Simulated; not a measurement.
**CsH3: before and after**

Level of theory: DFT PBE, scalar-relativistic, plane waves, PAW. All cells share a 420 eV cutoff and Γ-centred k meshes spaced at most 0.3 Å⁻¹ (0.19 for metals, 2π included).

The start was the anti-Li3N type (P6/mmm, No. 191), relaxed within its symmetry. A cell of 8 atoms (2 times the primitive one) was then disturbed at random, relaxed without symmetry and relaxed once more on a fine mesh. For metals, differences of a few meV/atom aren't resolved.

Before:

Space group P6/mmm (No. 191). a = 5.201 Å, b = 5.201 Å, c = 4.891 Å, α = 90.00°, β = 90.00°, γ = 120.00°
| atom | site | symmetry | x | y | z |
| --- | --- | --- | --- | --- | --- |
| Cs | 1a | 6/mmm | 0.0000 | 0.0000 | 0.0000 |
| H | 1b | 6/mmm | 0.0000 | 0.0000 | 0.5000 |
| H | 2c | -6m2 | 0.3333 | 0.6667 | 0.0000 |

After:

```cif
data_structure
_symmetry_space_group_name_H-M 'P-1'
_symmetry_Int_Tables_number 2
_cell_length_a 4.5969
_cell_length_b 4.5970
_cell_length_c 8.3030
_cell_angle_alpha 85.003
_cell_angle_beta 85.098
_cell_angle_gamma 88.564
_cell_volume 174.13
loop_
_atom_site_label
_atom_site_type_symbol
_atom_site_symmetry_multiplicity
_atom_site_Wyckoff_symbol
_atom_site_fract_x
_atom_site_fract_y
_atom_site_fract_z
_atom_site_occupancy
Cs1 Cs 2 i 0.53573 0.46283 0.25010 1
H1 H 1 g 0.00000 0.50000 0.50000 1
H2 H 1 d 0.50000 0.00000 0.00000 1
H3 H 2 i 0.97317 0.07677 0.70386 1
H4 H 2 i 0.07038 0.97069 0.20690 1
```

**Question.** Is this a distortion of the same structure or a reconstruction, and what lowers the energy?

**Answer.** A reconstruction, from P6/mmm (No. 191) to P-1 (No. 2). Each Cs has on average 6 Cs contacts in place of 8, shorter on average (5.12 → 4.46 Å); each Cs has on average 12 H contacts in place of 8, longer on average (2.86 → 3.22 Å); the metal becomes a semiconductor on the mesh (2.73 eV).

**Question.** What does it gain?

**Answer.** 1266 meV/atom, with the volume going from 28.64 to 21.77 Å³/atom. Against the elements the energy goes from 1.23 to -0.03 eV/atom.

Cost: 4 runs of about 8.8 core-minutes in all, on AMD EPYC 9R45 (Zen 5) (shared hosts).